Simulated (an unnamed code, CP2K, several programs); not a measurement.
Energy against volume for LiTlSe2 as one 4-atom ordering (P3m1) on the wurtzite lattice, at fixed shape and fractional coordinates, computed by several methods (PBE and r2SCAN, where shown, with plane waves in the unnamed code); the cell shown is that of r2SCAN. With free coordinates or axes held, a curve is too stiff, and on another method's shape its minimum isn't the method's own volume. It is trigonal, P3m1 (No. 156); a = 4.264 Å, c = 6.964 Å in the conventional setting, 27.42 Å³ an atom. Around Li lie 4 Se at 2.51–2.71 Å; around Tl lie 4 Se at 2.54–2.76 Å; around Se lie 1 Li at 2.71 Å and 3 Tl at 2.76 Å; around Se lie 3 Li at 2.51 Å and 1 Tl at 2.54 Å. Note: simulated data, non-magnetic, for a generated structure that need not be the stable one. Energies count from each curve's lowest point; fits are third-order Birch-Murnaghan.

```
CELL_PARAMETERS angstrom
4.26424 0.00000 0.00000
-2.13212 3.69294 0.00000
0.00000 0.00000 6.96448
ATOMIC_POSITIONS crystal
Li 0.33333 0.66667 0.96501
Tl 0.66667 0.33333 0.53292
Se 0.33333 0.66667 0.35375
Se 0.66667 0.33333 0.89832
```

Task: PBE, on the shape of its own relaxed cell, gives
```tsv
V (Å³/atom)	E (meV/atom)
26.576	12.34
27.424	2.91
28.273	0.00
29.121	2.56
29.969	9.71
```
What equilibrium volume and bulk modulus follow?

Result: V₀ = 28.28 Å³ an atom and B₀ = 34 GPa.

r2SCAN, on the shape of its own relaxed cell:

| V (Å³/atom) | E (meV/atom) |
| --- | --- |
| 25.773 | 13.63 |
| 26.596 | 3.21 |
| 27.418 | 0.00 |
| 28.241 | 2.89 |
| 29.064 | 10.93 |

V₀ = 27.42 Å³ an atom and B₀ = 39 GPa.

light PBE (260 eV, its own mesh), on the shape of the cell shown:
```csv
V (Å³/atom),E (meV/atom)
25.225,48.89
26.322,22.97
27.418,0.40
28.515,0.00
29.612,6.51
30.709,16.39
```
The points scatter about a smooth fit, as a low cutoff and a light mesh can make them, so no fit is quoted.

PBE/SZV (CP2K), on the shape of the cell shown:

| V (Å³/atom) | E (meV/atom) |
| --- | --- |
| 24.128 | 234.85 |
| 25.773 | 119.37 |
| 27.418 | 49.38 |
| 29.064 | 12.57 |
| 30.709 | 0.00 |

The lowest point is an end point, so the minimum isn't bracketed.

PBE/DZVP (CP2K), on the shape of the cell shown:

| V (Å³/atom) | E (meV/atom) |
| --- | --- |
| 24.128 | 110.11 |
| 25.773 | 40.01 |
| 27.418 | 6.81 |
| 29.064 | 0.00 |
| 30.709 | 12.07 |

V₀ = 28.75 Å³ an atom and B₀ = 34 GPa.

Wall time of the runs with 4 atoms in the input, where recorded: PBE single point in the unnamed code (11 runs), 1.2 to 4.1 s each; r2SCAN single point in the unnamed code (5 runs), 9.2 to 12 s each. They ran on 2 threads of Arm Neoverse V1. Each time covers all that its run computed. The hosts were shared with other jobs. The unnamed code was a development build.
